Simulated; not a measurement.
Theory: DFT PBE, scalar-relativistic, plane waves, PAW. Settings: cutoff 420 eV, Γ-centred meshes spaced at most about 0.3 Å⁻¹, and about 0.25 Å⁻¹ or finer for metals (2π included), Gaussian smearing. No spin polarisation.

Temperature and zero-point effects are left out.

Question: Order these relaxed structures of Ti2As2S by energy, lowest first, with the energy over the lowest of them.
A.

```
Ti As S
1.0
     1.71885    0.99238    8.40425
    -1.71885    0.99238    8.40425
     0.00000   -1.98476    8.40425
Ti As S
2 2 1
Cartesian
  0.0000 0.0000 9.8022
  0.0000 0.0000 15.4105
  0.0000 0.0000 5.2964
  0.0000 0.0000 19.9164
  0.0000 0.0000 0.0000
```

B.

```
Ti As S
1.0
     3.39934    0.00000    0.00000
    -1.69967    2.94391    0.00000
     0.00000    0.00000    9.37373
Ti As S
2 2 1
Direct
  0.33333 0.66667 0.84723
  0.66667 0.33333 0.15277
  0.33333 0.66667 0.33839
  0.66667 0.33333 0.66161
  0.00000 0.00000 0.00000
```

C.

```
Ti As S
1.0
     3.51923    0.00000    0.00000
     0.00000    3.51923    0.00000
     0.00000    0.00000    8.56555
Ti As S
2 2 1
Direct
  0.50000 0.50000 0.75888
  0.50000 0.50000 0.24112
  0.00000 0.00000 0.15647
  0.00000 0.00000 0.84353
  0.50000 0.50000 0.50000
```

D.

```
Ti As S
1.0
     3.49663    0.00000    0.00000
    -1.74832    3.02817    0.00000
     0.00000    0.00000   18.31872
Ti As S
4 4 2
Direct
  0.33333 0.66667 0.66365
  0.66667 0.33333 0.33635
  0.66667 0.33333 0.16365
  0.33333 0.66667 0.83635
  0.66667 0.33333 0.58168
  0.33333 0.66667 0.41832
  0.33333 0.66667 0.08168
  0.66667 0.33333 0.91832
  0.00000 0.00000 0.25000
  0.00000 0.00000 0.75000
```

Answer: A (0 meV/atom), D (50 meV/atom), B (66 meV/atom), C (153 meV/atom). Forms: A R-3m; D P6_3/mmc; B P-3m1; C P4/mmm. Counting As or S atoms around Ti (for each partner element, those within 1.25 times its shortest distance or 1.15 times the sum of covalent radii, where it is the nearest in units of that sum or under 1.3): A has Ti 6; D has Ti 6; B has Ti 6; C has Ti 5. All come from invented guesses.

For metals, differences of a few meV/atom aren't resolved. Weakly bound directions are ill-defined at this level, which has no dispersion term (P6_3/mmc, P-3m1), and this can change margins and order among such cells. Cells relaxed within their symmetry can be saddle points. Some candidate types were left out of the draw beforehand, so a known form may be missing.
